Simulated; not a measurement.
## ¹⁷O NMR of the central transition in SiO2 under strain

Cell: a structure deposited in the COD, relaxed with PBE at fixed cell and then changed (z stretched by 2 %, ions relaxed).

```
Si O
1.0
     7.16000    0.00000    0.00000
     0.00000    7.16000    0.00000
     0.00000    0.00000    7.30320
Si O
8 16
Direct
  0.27996 0.27200 0.27953
  0.22004 0.72800 0.77953
  0.77996 0.22800 0.72047
  0.72004 0.77200 0.22047
  0.01101 0.02349 0.02224
  0.48899 0.97651 0.52224
  0.51101 0.47651 0.97776
  0.98899 0.52349 0.47776
  0.13709 0.14453 0.16215
  0.36291 0.85547 0.66215
  0.63709 0.35547 0.83785
  0.86291 0.64453 0.33785
  0.63218 0.65254 0.05227
  0.86782 0.34746 0.55227
  0.13218 0.84746 0.94773
  0.36782 0.15254 0.44773
  0.05150 0.65460 0.64894
  0.55150 0.84540 0.35106
  0.94850 0.15460 0.85106
  0.44850 0.34540 0.14894
  0.67191 0.04925 0.63329
  0.32809 0.54925 0.86671
  0.82809 0.95075 0.13329
  0.17191 0.45075 0.36671
```

Sites (sets of like atoms) are named by element and the number of their first atom in this list.

All values are calculated (DFT, PBE, plane waves and PAW, scalar-relativistic, 420 eV cutoff, Γ-centred 4×4×4 k-points, Fermi–Dirac smearing 0.02 eV), not measured.

¹⁷O has I = 5/2 and Q = -25.58 mb (Pyykkö 2018); at 11.7 T its Larmor frequency is ν₀ = 67.6 MHz. Only the quadrupole interaction is simulated: positions count from each site's isotropic chemical shift, and J coupling is left out, as are shift anisotropy and dipolar coupling, which fast spinning averages.

Question: Give C_Q, η, the quadrupolar product P_Q = |C_Q|(1 + η²/3)^½, the second-order isotropic shift and the breadth of the pattern (fast magic-angle spinning) for each O site.

Answer: 

| site | first shell | C_Q (MHz) | η | P_Q (MHz) | δ_QIS (ppm) | breadth (kHz) |
| --- | --- | --- | --- | --- | --- | --- |
| O9 | 2 Si at 1.62 Å, angle 173° | -6.59 | 0.01 | 6.59 | -57.0 | 8.29 |
| O13 | 2 Si at 1.62 Å, angle 150° | -6.17 | 0.11 | 6.18 | -50.2 | 7.51 |
| O17 | 2 Si at 1.63 Å, angle 147° | -6.09 | 0.17 | 6.12 | -49.3 | 7.48 |
| O21 | 2 Si at 1.63 Å, angle 146° | -6.07 | 0.19 | 6.11 | -49.0 | 7.47 |

δ_QIS = −(ν_Q²/30ν₀²)[I(I+1) − 3/4](1 + η²/3) × 10⁶ ppm with ν_Q = 3|C_Q|/[2I(2I−1)]; it falls as 1/B₀² in ppm, and the breadth as 1/B₀ in kHz.

At O13, O17 and O21 V_zz runs parallel to the line that joins its two neighbours (within 1°) in each case. At O9 V_zz points along the line of its two bonds (within 1°).

The database positions were far from equilibrium, so the relaxed structure may not be the compound's real one.

The relaxation (4 steps) took 44 s of wall time (2.7 min of CPU time) and 1.5 GiB at its peak, on 4 threads of Intel Xeon 6975P-C (Granite Rapids) (x86_64; 16 cores open to the job, memory cap 8.0 GiB, no GPU), a shared host with a load of 0.5 a core.
